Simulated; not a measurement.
# Surface calculation: bcc Cs (100), 3 layers

The slab is cut from the bcc crystal, the stable phase, as relaxed on PAW files (116.55 Å³/atom), with 20 Å of vacuum and a dipole correction:

```
Cs
1.0
     6.15431    0.00000    0.00000
     0.00000    6.15431    0.00000
     0.00000    0.00000   26.15430
Cs
3
Direct
  0.00000 0.00000 0.38235
  0.50000 0.50000 0.50000
  0.00000 0.00000 0.61765
```

Level of theory: DFT with PBE, scalar-relativistic, in the program; a Γ-centred 6×6×1 k mesh, Fermi–Dirac smearing of 0.08 eV, no spin polarisation. LAPW: all electrons, basis error target 1 meV/atom; PAW: frozen-core files, cutoff 420 eV.

The bulk energy comes from a cell in the slab's orientation on a 6×6×6 mesh. The surface energy is (E(slab) − N·E(bulk))/2A at zero smearing, the mean of both faces; thin slabs carry quantum-size effects.

Spin–orbit coupling is left out, which matters for the heavy atoms. The cell is 1×1, so reconstructions are forbidden, and in slabs of four or five layers the relaxations can be far larger than at a real surface.

Question: As cut, the LAPW slab lies 0.339 eV above 3 atoms of bulk. What surface energy is that?

Answer: Over two faces of 37.88 Å² it is 4.5 meV/Å², and times 16.02 J/m² per eV/Å² that gives γ = 0.072 J/m².

Question: What do relaxation and the other method give, and what work function comes out?

Answer: 

```
method  γ as cut (J/m²)  γ relaxed (J/m²)  Φ as cut (eV)  Φ relaxed (eV)
  LAPW            0.072             0.071           2.02            2.01
   PAW            0.072             0.071           2.02            2.01
```

Question: How do the spacings between the planes relax?

Answer: From the bottom face up: d12 +2.3 % of 3.077 Å, d23 +2.3 % of 3.077 Å.

Question: A field of 0.3 V/Å is applied along the normal, atoms held. What follows?

Answer: LAPW finds an induced dipole of 0.7612 e·Å a cell (PAW 0.7607), that is 12.12 Å for 4πα over the area, against 6.29 Å between the outer atoms.

Question: What changes if the images along the normal are cut off in place of the dipole correction?

Answer: LAPW then gives: no gap, work function 2.01 eV; PAW: no gap, work function 2.01 eV.

Question: A 3d core hole is made on one atom of each kind in every 1×1 cell (PAW hole dataset, neutral cell, valence without spin). What does it cost by layer?

Answer: layer 1 726.39 eV, layer 2 726.09 eV. Shifts between layers mean more than the absolute values, and a whole layer of holes screens otherwise than one hole.

Question: In the relaxed 1×1 cell, replace the outer, then the middle Cs by Ba, which changes a whole layer. What shift does this Z+1 picture give?

Answer: E(outer) − E(middle) = +0.28 eV by LAPW and +0.28 eV by PAW; a positive value puts the surface line at higher binding energy.

Timing: 15 timed runs behind this (inputs of 2 to 3 atoms) took 1.9 to 43 s of wall time each (median 10 s), on one thread of Intel Xeon 6975P-C (Granite Rapids). Launch command: `dft run input.yaml --threads 1 --pin off --max-ram 3584MiB --backend cpu --events-out ev --progress --plain --runs-dir out`. The hosts were shared, so the times are rough. The program was a development build.
